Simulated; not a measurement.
**A plane-wave run on RuCl3**

Input file of the program:

```yaml
crystal:
  lattice:
    - [2.966667, 5.135574, 0.0]
    - [2.966667, -5.135574, 0.0]
    - [1.977515, 0.0, -5.678639]
  atoms:
    - { symbol: Cl, position: [0.226, 0.226, 0.781] }
    - { symbol: Cl, position: [0.774, 0.774, 0.219] }
    - { symbol: Cl, position: [0.425, 0.075, 0.219] }
    - { symbol: Cl, position: [0.925, 0.575, 0.781] }
    - { symbol: Cl, position: [0.575, 0.925, 0.781] }
    - { symbol: Cl, position: [0.075, 0.425, 0.219] }
    - { symbol: Ru, position: [0.167, 0.833, 0.0] }
    - { symbol: Ru, position: [0.833, 0.167, 0.0] }
  symmetry: { tolerance: 0.0003 }
kpoints:
  mp_grid: { grid: [6, 6, 5], shift: [0, 0, 0] }
  band_path:
    path:
      - [0.0, 0.0, 0.0]
      - [0.5, -0.5, 0.0]
      - [0.5, -0.5, -0.5]
      - [0.0, 0.0, -0.5]
      - [0.0, 0.0, 0.0]
      - [0.0, -0.5, -0.5]
      - [0.0, 0.0, 0.0]
      - [0.0, -0.5, 0.0]
    npoints: 8
magnetization:
  spin_polarized: false
scf:
  occupations: { method: methfessel_paxton, width: 0.2379 }
  lower_state_search: "off"
  max_iter: 200
hamiltonian:
  pseudopotentials: { kind: paw }
  xc: pbe
basis:
  ecutwfc: 420
  fft_grid_basis: typed
output:
  forces: true
  stress: true
  eigenvalues: true
  bader: true
  populations: true
  elf: true
  write_potential: true
  volumetric_format: npy
  dos:
    e_range: [-12, 8]
    de: 0.05
    projected: { site_lists: { Cl: [Cl], Ru: [Ru] } }
checkpoint:
  read: saved_state
```

The saved state is an earlier solution for the same cell, perhaps on another mesh. 

Excerpt of what it printed:

```
Pseudopotentials: kind: paw
Pseudopotential: Cl, paw, valence charge 7, recommended cutoff 420 eV (normal), Cl.paw
Pseudopotential: Ru, paw, valence charge 16, recommended cutoff 420 eV (normal), Ru.paw
Functional definition: PBE
  exchange = pbe_x(kappa = kappa, mu = beta*pi^2/3)
  correlation = pbe_c(beta = beta)
Crystal: 8 atoms, lattice volume = 173.034 Å³
Basis set: ecut = 420 eV, 3359 PW (Γ), exchange–correlation on 80×80×90 points (8 copies of the dense FFT grid, shifted against one another)
Bands: 45, of which v1, the nominal top of the filled ones, is band 37 counted from 1 (36 counted from 0)
Symmetry: 4 space group operations
Space group: C2/m (ITA 12), of the structure as read, at distance tolerance 1.7e-3 Å
k-points: 55 of 180
Initial density: read from a saved state, or passed on in memory by an earlier SCF of this step, an earlier step, the calling program or the single point that the run made first
Functional: x = pbe(κ = 0.804, μ = 0.2195), c = pbe(β = 0.0667)
SCF iter   1: F=—  Δρ=1.01e-3  dr2=5.94e-4
SCF iter   2: F=—  S|Δr|=    0.00e0  Δρ=3.00e-4  dr2=1.49e-4
SCF iter   3: F=—  S|Δr|=    0.00e0  Δρ=1.68e-4  dr2=7.65e-5
SCF iter   4: F=—  S|Δr|=    0.00e0  Δρ=9.60e-5  dr2=3.06e-5
SCF iter   5: F=—  S|Δr|=    0.00e0  Δρ=6.62e-5  dr2=1.09e-5
SCF iter   6: F=—  S|Δr|=    0.00e0  Δρ=3.57e-5  dr2=2.68e-6
SCF iter   7: F=—  S|Δr|=    0.00e0  Δρ=1.88e-5  dr2=5.05e-7
SCF iter   8: F=—  S|Δr|=    0.00e0  Δρ=6.82e-6  dr2=1.11e-7
SCF iter   9: F=-18237.9664 eV  S|Δr|=    0.00e0  Δρ=3.21e-6  dr2=2.70e-8
Free energy (F): -18237.9664 eV
Harris-Foulkes:  -18237.9664 eV  (|F-HF|=1.32e-8)
Internal energy: -18237.8712 eV  (E = F + TS)
E sigma→0 (E₀):  -18237.9426 eV
Entropy (-TS):   -0.0952 eV (-11.900 meV/atom)
Fermi energy:    6.3714 eV
--- Per-component energies (eV) ---
  E_band       = -677.5043
  E_kinetic    = 2003.3086
  E_local      = -7583.6368  (includes V_loc(G=0)·N_el)
  E_nonlocal   = 863.5541
  E_hartree    = 2837.6482
  E_xc         = -1022.7322
  E_vxc        = -1209.3400  (∫ρ·V_xc dr)
  E_paw        = -10879.0911  (= ΣΔE_a)
  E_vpaw       = -426.6911  (= ΣTr[D̂ρ^β])
  E_aug_tail   = 0.0001  (compensation charges beyond the density's cutoff)
  E_ewald      = -4456.9221
  E_smearing   = -0.0952  (= −TS)
--- Stress (GPa, compression-positive) ---
        8.4396       0.0000      -0.6783
        0.0000       7.4640       0.0000
       -0.6783       0.0000       8.7822
  P = ⅓ Tr σ = 8.2286 GPa (82.286 kbar)
--- Löwdin populations: 8 sites ---
  site symbol       q [e]
     0     Cl      7.1250
     1     Cl      7.1250
     2     Cl      7.1114
     3     Cl      7.1114
     4     Cl      7.1114
     5     Cl      7.1114
     6     Ru     15.4476
     7     Ru     15.4476
  spilling = 0.0055 (of n_electrons = 74.0000)
--- Bader charges: 8 sites ---
  site symbol  charge [e]  shift [e]
     0     Cl     -0.3611     0.0016
     1     Cl     -0.3611     0.0016
     2     Cl     -0.3546     0.0016
     3     Cl     -0.3546     0.0016
     4     Cl     -0.3546     0.0016
     5     Cl     -0.3546     0.0016
     6     Ru      1.0702     0.0048
     7     Ru      1.0702     0.0048
```

Origin: a known structure type with other elements, at an estimated volume, so it need not be a known compound. Caveats: many states at the Fermi level without spin polarisation, so a magnetic state may lie lower; wide smearing.

Cost: the run behind this (8 atoms in its input) took 1.8 min on one thread (processor not recorded). The program was a development build.
